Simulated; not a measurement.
Theory: DFT PBE, scalar-relativistic, plane waves, PAW. Cutoff 420 eV, Γ-centred meshes of about 0.25 Å⁻¹ or finer for metals and 0.3 Å⁻¹ for insulators (2π included), Gaussian smearing. No spin polarisation.

These are static total energies at zero pressure.

Two forms of Hf2TiTe5 were relaxed alike.

A.

```yaml
crystal:
  lattice:
    - [3.99049, 0.00000, 0.00000]
    - [-1.99525, 3.45587, 0.00000]
    - [0.00000, 0.00000, 17.68790]
  atoms:
    - { symbol: Hf, position: [0.66667, 0.33333, 0.40730] }
    - { symbol: Hf, position: [0.33333, 0.66667, 0.99661] }
    - { symbol: Ti, position: [0.00000, 0.00000, 0.59770] }
    - { symbol: Te, position: [0.33333, 0.66667, 0.50733] }
    - { symbol: Te, position: [0.66667, 0.33333, 0.68863] }
    - { symbol: Te, position: [0.00000, 0.00000, 0.30894] }
    - { symbol: Te, position: [0.66667, 0.33333, 0.09657] }
    - { symbol: Te, position: [0.00000, 0.00000, 0.89692] }
```

B.

```yaml
crystal:
  lattice:
    - [3.90022, 0.00000, 0.00000]
    - [-1.95011, 3.37769, 0.00000]
    - [0.00000, 0.00000, 17.86598]
  atoms:
    - { symbol: Hf, position: [0.66667, 0.33333, 0.60559] }
    - { symbol: Hf, position: [0.33333, 0.66667, 0.39441] }
    - { symbol: Ti, position: [0.00000, 0.00000, 0.00000] }
    - { symbol: Te, position: [0.66667, 0.33333, 0.90635] }
    - { symbol: Te, position: [0.33333, 0.66667, 0.09365] }
    - { symbol: Te, position: [0.00000, 0.00000, 0.50000] }
    - { symbol: Te, position: [0.66667, 0.33333, 0.29537] }
    - { symbol: Te, position: [0.33333, 0.66667, 0.70463] }
```

Problem. Which arrangement of the elements on these sites is preferred, and by what margin?

Solution. A is lower, by 55 meV/atom. The two share one framework of sites and differ in which element sits where. A has space group P3m1 (No. 156), 30.5 Å³/atom and no gap on its mesh; B has space group P-3m1 (No. 164), 29.4 Å³/atom and no gap. Counting Te atoms around Hf and Ti (those within 1.25 times the shortest such distance or 1.15 times the sum of covalent radii, 1.27 where that leaves under three), A and B both have Hf 6, Ti 6. In A, Hf on its first site is surrounded by 6 Te at 2.89–2.90 Å; Ti is surrounded by 6 Te at 2.80–2.81 Å; Te on its first site has 3 Ti at 2.80 Å and 3 Hf at 2.90 Å; 5 more sites not described. In B, around Hf lie 6 Te at 2.86–2.94 Å; Ti has 6 Te at 2.81 Å; Te on a site of symmetry 3m is surrounded by 3 Ti at 2.81 Å; 2 more sites not described. Both come from trial cells of a structure search.

Weakly bound directions are ill-defined at this level, which has no dispersion term (P3m1, P-3m1), and this can change margins and order among such cells. These runs have no spin–orbit coupling, which can matter for Hf and Te. Trial moments fell under 0.15 μB along the way in P3m1 and P-3m1; another start might hold them. Cells relaxed within their symmetry can be saddle points.

Wall-clock times with 8 atoms in the input, where recorded: PBE single point (2 runs), 52 to 98 s each; PBE cell relaxation (2 runs), 3.9 to 9.4 min each. They ran on one thread of Arm Neoverse V2. Launch command: `dft run input.yaml --threads 1 --pin off --max-ram 2560MiB --backend cpu --events-out ev --progress --plain --runs-dir out`. The times give a sense of scale, and aren't a controlled comparison. The hosts were shared, and the program was a development build.
